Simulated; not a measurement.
The elements of this relaxed trial crystal are hidden behind letters.

```
lattice vectors (Å)
   3.8537    0.0000    0.0000
  -1.9268    3.3374    0.0000
   0.0000    0.0000   18.8491
fractional positions
X 0.0000 0.0000 0.6568
X 0.0000 0.0000 0.0000
X 0.0000 0.0000 0.3432
X 0.0000 0.0000 0.8284
X 0.0000 0.0000 0.1716
Z 0.0000 0.0000 0.5000
Q 0.3333 0.6667 0.7426
Q 0.3333 0.6667 0.0858
Q 0.6667 0.3333 0.9142
Q 0.6667 0.3333 0.2574
Q 0.3333 0.6667 0.4294
Q 0.6667 0.3333 0.5706
```

All numbers below come from DFT PBE, scalar-relativistic, plane waves, PAW. Plane waves to 420 eV, a 12×12×2 mesh through Γ for the 12-atom cell and 0.02 eV Gaussian smearing; collinear spin.

- Space group: P-3m1 (No. 164)
- Conventional cell: a = 3.854 Å, c = 18.849 Å
- Volume per atom: 20.20 Å³
- Density: 4.48 g/cm³
- Energy over the elements: −1.016 eV/atom
- Gap on the 12×12×2 mesh of the 12-atom cell: 0.26 eV
- Net moment per atom: 0.17 μB

Energies are uncorrected and count from the elements' standard states at the same level.

Q: X is an s-block element of period 3, Z is a d-block element of period 4 and Q is a p-block element of period 4. Which elements are they?

A: X = Mg, Z = Ni, Q = Se, so the formula is Mg5NiSe6. Density times volume gives a mean mass of 4.48 × 20.20/1.6605 = 54.5 u per atom, and this set has 54.5 u. Around Mg on a site of symmetry 3m lie 6 Se at 2.75–2.76 Å, 1 Ni at 2.96 Å and 1 Mg at 3.23 Å; Ni is surrounded by 6 Se at 2.59 Å and 2 Mg at 2.96 Å; around Se on its first site lie 6 Mg at 2.75 Å; 4 more sites not described. Other sets within the hints have nearly the same mass, so mass alone doesn't settle it; this one was computed.

Kohn–Sham gaps at this level usually fall short of measured ones. No Hubbard U is applied to the 3d shell of Ni. The magnetic state reached may not be the lowest. A structure relaxed within its symmetry needn't be a true minimum.

Wall times with 12 atoms in the input, where recorded: PBE single point, 86 s; PBE cell relaxation (2 runs), 5.7 to 19 min each. They ran on one thread of Intel Xeon at 2.5 GHz (Skylake/Cascade Lake). Launch command: `dft run input.yaml --threads 1 --pin off --max-ram 2560MiB --backend cpu --events-out ev --progress --plain --runs-dir out`. Each time covers all that its run computed. The hosts were shared, so the times are rough. The program was a development build.
